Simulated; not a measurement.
The cell of Au₂S₃ is invented: random cell by space group and Wyckoff sites (P1, No. 1). The dimensions are guesses.

```
CELL_PARAMETERS angstrom
4.63245 0.00000 0.00000
2.14008 4.45973 0.00000
1.02836 -0.07552 5.82587
ATOMIC_POSITIONS crystal
S 0.80681 0.98832 0.85273
S 0.51795 0.08365 0.61223
S 0.78240 0.61232 0.97153
Au 0.15044 0.29516 0.39195
Au 0.76064 0.67903 0.44713
```

Computed with DFT PBE, scalar-relativistic, plane waves, PAW. Cutoff 420 eV, Gaussian smearing, Γ-centred meshes. Cell and atoms relax first on a coarse mesh, the cell is then made exact in the group found at 0.06 to 0.08 Å, and last on a converged mesh; the steps can't lower the symmetry of their start. No spin polarisation.

A guess keeps its type if space group and coordination stay and the shape of the cell changes little (axis ratios within about 15 %, angles within 6°); the volume may change.

Question: Does this structure survive the relaxation?

Answer: It doesn't keep its type. The symmetry goes from P1 (No. 1) to Fmm2 (No. 42). The volume per atom grows by 10.5 %, from 24.1 to 26.6 Å³. The shortest distance goes from 1.97 Å (Au–Au) to 2.11 Å (S–S). Counting neighbours within 15 % of an atom's shortest distance, the start has Au 2, S 1/2/3 and the end Au 2, S 2/3. In detail, at the end S on a site of symmetry mm2 is surrounded by 2 S at 2.11 Å; S on a site of symmetry m is surrounded by 1 S at 2.11 Å and 2 Au at 2.33 Å; Au is surrounded by 2 S at 2.33 Å.

```xyz
5
Lattice="0.0000 5.9297 3.0574 3.6671 0.0000 3.0574 3.6671 5.9297 0.0000" Properties=species:S:1:pos:R:3 pbc="T T T"
S     3.6671    5.9297    4.0059
S     3.6671    7.4930    2.5877
S     3.6671    4.3665    2.5877
Au    5.5006    8.8946    5.9301
Au    1.8335    2.9649    2.8727
```

The last run used a 6×6×6 mesh for its 5-atom cell and Gaussian smearing of 0.02 eV. Spin–orbit coupling, which can matter for Au, is left out. A later test with randomly moved atoms came back to the same energy, though modes that don't fit the test's cell weren't probed.

In counts of neighbours, a slash parts the counts of unlike sites.

Time and hardware: 4 of the runs behind this (inputs of 5 atoms; 1 unconverged or failed) lasted 27 s to 7.8 min of wall time each, on one thread of Arm Neoverse V1. Launch command: `dft run input.yaml --threads 1 --pin off --max-ram 2560MiB --backend cpu --events-out ev --progress --plain --runs-dir out`. The hosts were shared with other jobs. The program was a development build.
